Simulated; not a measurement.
Relaxed sheet of AlPCl$_{2}$ (a trial structure of the chair type), cell area A = 13.375 Å²:

```
Al P Cl
1.0
     3.92988    0.00000    0.00000
    -1.96494    3.40338    0.00000
     0.00000    0.00000   33.96000
Al P Cl
1 1 2
Cartesian
  0.0000 2.2689 16.4123
  1.9649 1.1345 15.6448
  0.0000 2.2689 18.5099
  1.9649 1.1345 13.5731
```

All numbers below come from DFT PBE+D3(BJ), scalar-relativistic, plane waves, PAW. Plane waves to 420 eV, a k mesh through Γ of 9×9×1 on the computed 4-atom cell and Gaussian smearing (0.02 eV); no spin polarisation. No periodic images along c.

Under biaxial strain, atoms relaxed, stress positive in compression; ΔE is the free energy at this smearing, of which the stress is the derivative:

```
strain (%)  σxx (N/m)  σyy (N/m)  ΔE (meV/cell) thickness (Å)
        -2      1.388      1.388          22.21          4.964
        +2     -1.190     -1.190          20.73          4.912
```

Question: Which in-plane elastic constants follow from the stresses?

Answer: With εxx = εyy = ε the tension along x is (C11 + C12)ε. The central difference gives C11 + C12 = (1.388 − (-1.190))/0.04 = 64.4 N/m and C22 + C12 = 64.4 N/m. The layer modulus for a change of area, (C11 + C22 + 2C12)/4, is 32.2 N/m.

Question: Do the energies agree?

Answer: The second difference [ΔE(−ε) + ΔE(+ε)]/(A·ε²) = (22.21 + 20.73) meV/(13.375 Å² × 0.0004) × 16.02 N/m per eV/Å² = 128.6 N/m should equal C11 + C22 + 2C12 = 128.9 N/m; they differ by 0.2 %, so the two routes agree. The stress in compression and in tension differ in size because of the third-order constants.

Question: The unstrained thickness between the outer atoms is 4.937 Å. How does it respond?

Answer: d ln t/dε = (4.912 − 4.964)/(4.937 × 0.04) = -0.26: the sheet thins as it is stretched, as its bonds turn towards the plane.

Question: The gap on the k mesh is 1.798 eV at −2 %, 1.888 eV unstrained and 1.895 eV at +2 %. What is its slope?

Answer: On the stretched side 4 meV a percent, on the compressed side 45 meV a percent. The slopes differ, though both band edges stay at the same k points of the mesh: the gap curves with strain, or bands of different character cross there.

Wall time of the runs with 4 atoms in the input, where recorded: PBE+D3(BJ) cell relaxation, 33 s; PBE+D3(BJ) relaxation (5 runs), 51 to 77 s each. They ran on one thread (processor not recorded). Each time covers all that its run computed. The program was a development build.
